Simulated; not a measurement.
## Computed properties of CGeHH (chair-type functionalised monolayer)

All numbers come from a PAW code. The calculation is non-magnetic, and the structure need not be a phase that has been made.

The cell is CGeHH as a chair-type functionalised monolayer; cell and atoms were relaxed with r2SCAN. In-plane lattice: a = 3.236 Å, b = 3.236 Å, γ = 120.0°; thickness between the outer nuclei 3.24 Å. C has 1 H at 1.10 Å and 3 Ge at 1.96 Å; Ge has 1 H at 1.53 Å and 3 C at 1.96 Å; H has 1 C at 1.10 Å; H has 1 Ge at 1.53 Å.

```cif
data_structure
_symmetry_space_group_name_H-M 'P 1'
_symmetry_Int_Tables_number 1
_cell_length_a 3.2360
_cell_length_b 3.2360
_cell_length_c 30.1371
_cell_angle_alpha 90.000
_cell_angle_beta 90.000
_cell_angle_gamma 120.000
_cell_volume 273.31
loop_
_atom_site_label
_atom_site_type_symbol
_atom_site_fract_x
_atom_site_fract_y
_atom_site_fract_z
_atom_site_occupancy
C1 C 0.33333 0.66667 0.34176 1
Ge1 Ge 0.66667 0.33333 0.32159 1
H1 H 0.33333 0.66667 0.37812 1
H2 H 0.66667 0.33333 0.27071 1
```
The sheet repeats along a and b alone.

Relaxed lattice by functional, symmetry kept:

| functional | k mesh | a (Å) | thickness (Å) |
| --- | --- | --- | --- |
| PBE | 12×12×1 | 3.267 | 3.26 |
| r2SCAN | 12×12×1 | 3.236 | 3.24 |
| PBEsol | 12×12×1 | 3.234 | 3.26 |
| LDA | 12×12×1 | 3.205 | 3.25 |
| HSE06 | 6×6×1 | 3.237 | 3.24 |

Band edges at fixed r2SCAN geometry:
```tsv
level	k mesh	gap (eV)	kind	edges	least direct gap (eV)	rough cost
LDA	12×12×1	3.44	direct	Γ	3.44	10 core-seconds
PBE	12×12×1	3.35	direct	Γ	3.35	17 core-seconds
PBE+SOC	12×12×1	3.33	direct	Γ	3.33	70 core-seconds
r2SCAN	12×12×1	3.96	direct	Γ	3.96	26 core-seconds
r2SCANh	6×6×1	4.45	direct	Γ	4.45	5 core-minutes
HSE06	6×6×1	4.15	direct	Γ	4.15	3 core-minutes
HSE06+SOC	6×6×1	4.13	direct	Γ	4.13	12 core-minutes
PBE0	6×6×1	4.77	direct	Γ	4.77	3 core-minutes
LC-ωPBE	6×6×1 alone	7.63	direct	Γ	7.63	6 core-minutes
```
PBE: smearing of 0.02 eV; the others have fixed occupations.
Wave cutoffs: 420 eV, 500 eV (r2SCAN, r2SCANh).
A mesh marked alone had no extra points solved.
Costs come from shared machines and give only the order; PBE's includes the band path. The runs had 4 threads of Arm Neoverse V2, with other jobs on the host.

HSE06 gives a direct gap of 4.15 eV at Γ. Spin-orbit coupling changes the PBE gap by -0.02 eV, to 3.33 eV. Spin-orbit coupling changes the HSE06 gap by -0.03 eV, to 4.13 eV.

r2SCAN covers 76 % of the step from PBE to HSE06, while HSE06 needs about 7 times r2SCAN's cost (on a coarser mesh). For gaps to 0.1 eV, spin-orbit coupling (up to 0.03 eV here) can be left out. All these functionals give a gap of the same kind, direct.

Only the levels marked +SOC include spin-orbit coupling.

The meshes of the hybrids are coarse, so their gaps aren't converged to the digits shown.
